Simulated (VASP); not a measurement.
**A VASP 6.6.1 single-point calculation on Mg₂Ge**

INCAR

```
LWAVE = .FALSE.
LASPH = .TRUE.
ISMEAR = 2
SIGMA = 0.5
NSW = 0
ENCUT = 520
NELM = 120
GGA = PE
LREAL = .FALSE.
PREC = Accurate
IBRION = -1
NBANDS = 16
EDIFF = 1E-7
LCHARG = .FALSE.
ISIF = 2
```

KPOINTS

```
KPOINTS created by Atomic Simulation Environment
0
Gamma
8 8 8
0 0 0
```

POSCAR

```
Ge Mg
 1.0000000000000000
     0.0295421825000000    3.1808124074999999    3.1808124074999999
     3.1808124074999999    0.0295421825000000    3.1808124074999999
     3.1808124074999999    3.1808124074999999    0.0295421825000000
 Ge  Mg
   1   2
Cartesian
 -0.0000000000000000  0.0000000000000000  0.0000000000000000
  1.5958014203391784  1.5958014203391784  1.5958014203391784
  4.7953655771608208  4.7953655771608208  4.7953655771608208
```

The recommended PBE PAW datasets give the neutral cell 18 valence electrons.

Command

```
mpirun -np 1 vasp_std
```

Q: How does this run end, and what does it give?

A: It converged. Results: gap between bands v and c on the k mesh 0.09 eV; least direct gap on the k mesh 1.14 eV; pressure 2.1 GPa. Band v is the last that the valence electrons fill when counted band by band, and c is the next.

OSZICAR

```
N       E                     dE             d eps       ncg     rms          rms(c)
DAV:   1     0.880026085848E+02    0.88003E+02   -0.88257E+03  2192   0.188E+03
DAV:   2     0.281180768881E+01   -0.85191E+02   -0.81366E+02  2312   0.427E+02
DAV:   3    -0.848976113315E+01   -0.11302E+02   -0.11269E+02  2520   0.902E+01
DAV:   4    -0.880980942091E+01   -0.32005E+00   -0.32000E+00  2616   0.156E+01
DAV:   5    -0.881644464374E+01   -0.66352E-02   -0.66352E-02  2600   0.249E+00    0.329E+00
DAV:   6    -0.841941439364E+01    0.39703E+00   -0.43701E-01  2616   0.352E+00    0.173E+00
DAV:   7    -0.833649577907E+01    0.82919E-01   -0.25307E-01  2568   0.309E+00    0.536E-01
DAV:   8    -0.833745280926E+01   -0.95703E-03   -0.20648E-02  2696   0.203E+00    0.127E-01
DAV:   9    -0.833727329258E+01    0.17952E-03   -0.18406E-03  2688   0.665E-01    0.365E-02
DAV:  10    -0.833727244885E+01    0.84373E-06   -0.17354E-04  2408   0.875E-02    0.113E-02
DAV:  11    -0.833727809056E+01   -0.56417E-05   -0.23474E-05  2384   0.522E-02    0.825E-03
DAV:  12    -0.833727706252E+01    0.10280E-05   -0.71548E-06  2768   0.264E-02    0.107E-03
DAV:  13    -0.833727712309E+01   -0.60569E-07   -0.52811E-07  2512   0.426E-03
   1 F= -.83372771E+01 E0= -.83379427E+01  d E =0.266229E-02
```

Standard output (part)

```
POSCAR found type information on POSCAR GeMg
 POSCAR found :  2 types and       3 ions
 LDA part: xc-table for (Slater+PW92), standard interpolation
 POSCAR, INCAR and KPOINTS ok, starting setup
 WAVECAR not read
 entering main loop
```

On sound settings PBE gives a gap of 0.09 eV on its mesh and a pressure of 2.1 GPa for the intended cell.

Cost: the VASP run behind this (3 atoms in its input) needed 52 s (wall time) on one MPI rank of Intel Xeon Platinum 8488C. The host was shared with other jobs, which can slow a run.
